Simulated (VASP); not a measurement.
# BaTiO3: X-ray absorption with a core hole

Wanted: the near-edge structure of BaTiO3. The cell has space group P4/mmm. Within 0.03 Å the cell has the higher symmetry Pm-3m, so small anisotropies below come from that deviation of the entry. The start is a cell from a database of measured crystal structures.

Main program and level: VASP 6.6.1; PBE, no spin polarisation; plane waves and PAW (O, Ba_sv_GW, Ti_sv, O), in the first sound run; inputs show where later runs differ.

## (1) The starting structure

It takes space group P4/mmm (No. 123, tetragonal). Conventional cell: a = 4.000 Å, b = 4.000 Å, c = 4.018 Å, α = 90.00°, β = 90.00°, γ = 90.00°. Nearest to O lie 2 Ti at 2.00 Å and 4 Ba at 2.83 Å. Nearest to Ba lie 12 O at 2.83 Å. Nearest to Ti lie 6 O at 2.00 to 2.01 Å. O has 2 Ti at 2.01 Å and 4 Ba at 2.83 Å nearest. Farther neighbours and most contacts between anions are not listed.

Coordinates:

```xyz
10
Lattice="-3.9998 3.9998 0.0000 -3.9998 -3.9998 0.0000 3.9998 0.0000 4.0180" Properties=species:S:1:pos:R:3 pbc="T T T"
O     0.0000   -1.9999    2.0090
Ba   -3.9998    0.0000    0.0000
Ba    0.0000    0.0000    0.0000
Ti   -1.9999    1.9999    2.0090
Ti   -1.9999   -1.9999    2.0090
O     0.0000    1.9999    2.0090
O    -1.9999    0.0000    2.0090
O     1.9999    0.0000    2.0090
O    -1.9999    1.9999    0.0000
O    -1.9999   -1.9999    0.0000
```

## (2) Supercell without a hole

The cell without a hole gives, with ICORELEVEL = 1, the Kohn-Sham core levels of the initial state. It is a supercell, which puts a hole 5.7 Å from its nearest image.

Input file INCAR:

```
SYSTEM = BaTiO3
PREC = Accurate
ENCUT = 400
EDIFF = 1E-05
NELM = 100
ISMEAR = 0
SIGMA = 0.05
LREAL = .FALSE.
ALGO = Normal
GGA = PE
NBANDS = 50
LASPH = .TRUE.
LWAVE = .FALSE.
LCHARG = .FALSE.
KPAR = 2
NCORE = 4
ICORELEVEL = 1
```

Input file POSCAR:

```
BaTiO3
1.0
   -3.9998000000      3.9998000000      0.0000000000
   -3.9998000000     -3.9998000000      0.0000000000
    3.9998000000      0.0000000000      4.0180000000
O Ba Ti O
1 2 2 5
Direct
    0.0000000000      0.5000000000      0.5000000000
    0.5000000000      0.5000000000      0.0000000000
    0.0000000000      0.0000000000      0.0000000000
    0.7500000000      0.2500000000      0.5000000000
    0.2500000000      0.7500000000      0.5000000000
    0.5000000000      0.0000000000      0.5000000000
    0.5000000000      0.5000000000      0.5000000000
    0.0000000000      0.0000000000      0.5000000000
    0.5000000000      0.0000000000      0.0000000000
    0.0000000000      0.5000000000      0.0000000000
```

Input file KPOINTS:

```
Automatic mesh
0
Gamma
3 3 3
0 0 0
```

PAW data sets: O, Ba_sv_GW, Ti_sv and O (PBE family, release 64).

Command:

```
$ mpirun -np 8 vasp_std
```

What it wrote:

```text
[banner, memory and clock lines left out]
running    8 mpi-ranks, on    1 nodes
 distrk:  each k-point on    4 cores,    2 groups
 distr:  one band on    4 cores,    1 groups

 POSCAR found type information on POSCAR O BaTiO
 POSCAR found :  4 types and      10 ions
 LDA part: xc-table for (Slater+PW92), standard interpolation
 POSCAR, INCAR and KPOINTS ok, starting setup
 FFT: planning ... GRIDC
 FFT: planning ... GRID_SOFT
 FFT: planning ... GRID
 WAVECAR not read
 entering main loop
       N       E                     dE             d eps       ncg     rms          rms(c)
DAV:   1     0.119995537984E+04    0.12000E+04   -0.30534E+04   800   0.148E+03
DAV:   2     0.176527191593E+03   -0.10234E+04   -0.99206E+03   864   0.609E+02
DAV:   3    -0.826308831449E+02   -0.25916E+03   -0.24577E+03  1380   0.280E+02
DAV:   4    -0.104230694746E+03   -0.21600E+02   -0.21470E+02  1472   0.103E+02
DAV:   5    -0.105602733755E+03   -0.13720E+01   -0.13706E+01  1496   0.214E+01    0.321E+01
DAV:   6    -0.826369645179E+02    0.22966E+02   -0.11933E+02  1232   0.737E+01    0.118E+01
DAV:   7    -0.833530298655E+02   -0.71607E+00   -0.25498E+01  1272   0.325E+01    0.937E+00
DAV:   8    -0.831561772064E+02    0.19685E+00   -0.17941E+00  1384   0.873E+00    0.619E+00
DAV:   9    -0.830579925714E+02    0.98185E-01   -0.56899E-01  1286   0.544E+00    0.147E+00
DAV:  10    -0.830785724845E+02   -0.20580E-01   -0.11914E-01  1458   0.192E+00    0.824E-01
DAV:  11    -0.830699678388E+02    0.86046E-02   -0.20089E-02  1288   0.105E+00    0.424E-01
DAV:  12    -0.830690221606E+02    0.94568E-03   -0.16779E-02  1190   0.907E-01    0.129E-01
DAV:  13    -0.830684126230E+02    0.60954E-03   -0.23058E-03  1192   0.387E-01    0.764E-02
DAV:  14    -0.830684004172E+02    0.12206E-04   -0.68729E-04  1264   0.142E-01    0.396E-02
DAV:  15    -0.830684255168E+02   -0.25100E-04   -0.69679E-05   934   0.725E-02    0.358E-02
DAV:  16    -0.830684040835E+02    0.21433E-04   -0.53022E-05   890   0.756E-02    0.118E-02
DAV:  17    -0.830684029298E+02    0.11538E-05   -0.40958E-06   570   0.204E-02
   1 F= -.83068403E+02 E0= -.83068403E+02  d E =-.267041E-25
```

Run time: 29 s. Hardware: 8 MPI ranks of AMD EPYC 7R43, shared host; peak memory 1.1 GiB; 3.6 min of CPU time.

Lines that name or quote the potential files are left out of all logs, and their timing lines are given in words.

OUTCAR, selected parts (step 2):

```text
ion  position               nearest neighbor table
   1  0.000  0.500  0.500-   4 2.00   5 2.00
   2  0.500  0.500  0.000-
   3  0.000  0.000  0.000-
   4  0.750  0.250  0.500-   1 2.00   6 2.00   7 2.00   8 2.00  10 2.01   9 2.01
   5  0.250  0.750  0.500-   1 2.00   6 2.00   7 2.00   8 2.00   9 2.01  10 2.01
   6  0.500  0.000  0.500-   4 2.00   5 2.00
   7  0.500  0.500  0.500-   4 2.00   5 2.00
   8  0.000  0.000  0.500-   4 2.00   5 2.00
   9  0.500  0.000  0.000-   4 2.01   5 2.01
  10  0.000  0.500  0.000-   5 2.01   4 2.01

  LATTYP: Found a body centered tetragonal cell.
 ALAT       =     5.6565714068
 C/A-ratio  =     1.4206485558

 Subroutine GETGRP returns: Found  8 space group operations
 (whereof  4 operations were pure point group operations)

The static configuration has the point symmetry C_2h.
 The point group associated with its full space group is D_2h.

 Found      8 irreducible k-points:

   k-points           NKPTS =      8   k-points in BZ     NKDIM =      8   number of bands    NBANDS=     50

   dimension x,y,z NGX =    40 NGY =   40 NGZ =   40
   dimension x,y,z NGXF=    80 NGYF=   80 NGZF=   80

   ENCUT  =  400.0 eV  29.40 Ry    5.42 a.u.   9.22  9.22  9.25*2*pi/ulx,y,z

   NELECT =      80.0000    total number of electrons

 k-points in reciprocal lattice and weights: Automatic mesh
   0.00000000  0.00000000  0.00000000       0.037
   0.33333333  0.00000000  0.00000000       0.296
   0.33333333  0.33333333  0.00000000       0.148
   0.33333333 -0.33333333  0.33333333       0.148
  -0.33333333  0.33333333  0.00000000       0.074
   0.33333333  0.33333333 -0.33333333       0.074
   0.00000000  0.00000000  0.33333333       0.074
   0.33333333  0.00000000  0.33333333       0.148

 the core state eigenenergies are
   1-  1s   -498.7040
   2-  1s -37234.6840  2s  -5872.1771  2p  -5263.3844  3s  -1227.7045  3p  -1032.6383
       3d   -749.5924  4s   -228.8605  4p   -165.9704  4d    -74.7171
   3-  1s -37234.6840  2s  -5872.1771  2p  -5263.3844  3s  -1227.7045  3p  -1032.6383
       3d   -749.5924  4s   -228.8605  4p   -165.9704  4d    -74.7171
   4-  1s  -4857.3328  2s   -526.3830  2p   -433.6358
   5-  1s  -4857.3328  2s   -526.3830  2p   -433.6358
   6-  1s   -498.7033
   7-  1s   -498.7035
   8-  1s   -498.7035
   9-  1s   -498.6901
  10-  1s   -498.6901

 E-fermi :   5.7660

 k-point     1 :       0.0000    0.0000    0.0000
  band No.  band energies     occupation
    ...
     36       5.2824      2.00000
     37       5.2824      2.00000
     38       5.3912      2.00000
     39       5.3913      2.00000
     40       5.4052      2.00000
     41       7.1654      0.00000
     42       7.1654      0.00000
     43       7.1735      0.00000
     44       9.2826      0.00000
     45       9.3165      0.00000
    ...

 k-point     2 :       0.3333    0.0000    0.0000
  band No.  band energies     occupation
    ...
     36       4.8022      2.00000
     37       4.8147      2.00000
     38       4.8680      2.00000
     39       4.8870      2.00000
     40       5.0893      2.00000
     41       7.9419      0.00000
     42       8.0039      0.00000
     43       8.0118      0.00000
     44       9.0725      0.00000
     45       9.0730      0.00000
    ...

 k-point     3 :       0.3333    0.3333    0.0000
  band No.  band energies     occupation
    ...
     36       4.3888      2.00000
     37       4.4579      2.00000
     38       4.4800      2.00000
     39       4.5341      2.00000
     40       5.0859      2.00000
     41       8.0867      0.00000
     42       8.4786      0.00000
     43       8.5770      0.00000
     44       8.8960      0.00000
     45       8.9645      0.00000
    ...

  Total       -2.0854403     -2.0847244     -2.7676856      0.0000000     -0.0000000      0.0000000
  in kB      -25.9891370    -25.9802155    -34.4914021      0.0000000     -0.0000000      0.0000000
  external PRESSURE =     -28.8202515 kB  Pullay stress =       0.0000000 kB

  energy-cutoff  :      400.00
  volume of cell :      128.56
      direct lattice vectors                 reciprocal lattice vectors
    -3.999800000  3.999800000  0.000000000    -0.125006250  0.125006250  0.124440020
    -3.999800000 -3.999800000  0.000000000    -0.125006250 -0.125006250  0.124440020
     3.999800000  0.000000000  4.018000000     0.000000000  0.000000000  0.248880040

 POSITION                                       TOTAL-FORCE (eV/Angst)
 -----------------------------------------------------------------------------------
      0.00000     -1.99990      2.00900         0.000000     -0.000000      0.000000
     -3.99980      0.00000      0.00000         0.000000      0.000000      0.000000
      0.00000      0.00000      0.00000        -0.000000     -0.000000      0.000000
     -1.99990      1.99990      2.00900        -0.000057     -0.000000     -0.000000
     -1.99990     -1.99990      2.00900         0.000057     -0.000000      0.000000
      0.00000      1.99990      2.00900         0.000000     -0.000000      0.000000
     -1.99990      0.00000      2.00900        -0.000000     -0.000000      0.000000
      1.99990      0.00000      2.00900         0.000000      0.000000      0.000000
     -1.99990      1.99990      0.00000        -0.000000     -0.000000      0.000000
     -1.99990     -1.99990      0.00000        -0.000000     -0.000000      0.000000
 -----------------------------------------------------------------------------------
    total drift:                               -0.000000     -0.000000     -0.000000

  FREE ENERGIE OF THE ION-ELECTRON SYSTEM (eV)
  ---------------------------------------------------
  free  energy   TOTEN  =       -83.0684029298 eV

  energy  without entropy=      -83.0684029298  energy(sigma->0) =      -83.06840293

[... 3 further parts left out ...]
```

These are scalar-relativistic Kohn-Sham levels of the ground state, with no core hole, so they are not binding energies.

Numbers from this step:

| Property | Result |
| --- | --- |
| free energy (TOTEN) | -83.0684 eV |
| Fermi energy | 5.766 eV |
| pressure | -2.882 GPa |

The two shallowest core shells; atoms whose shallowest level rounds to another's at 0.01 eV are left out. Core levels, by row:

```
atom  shell  level below the valence-band top (eV)
  O1     1s                                  504.1
 Ba2     4p                                  171.4
 Ba2     4d                                  80.12
 Ti4     2s                                  531.8
 Ti4     2p                                    439
  O9     1s                                  504.1
```

[end of part 1 of 3]

[Lines on the potential files, build, host, timing and source positions are cut from VASP's logs without a mark.]

[Logs are printed without paths, hosts, clocks, repeated set-up lines and the standing remarks that a program may print on its own settings, such as how far it seeks lower states.]

[Hosts, paths, dates, database ids (printed as entryN), source tags and the programs' standing remarks are cut or masked in the printed files.]
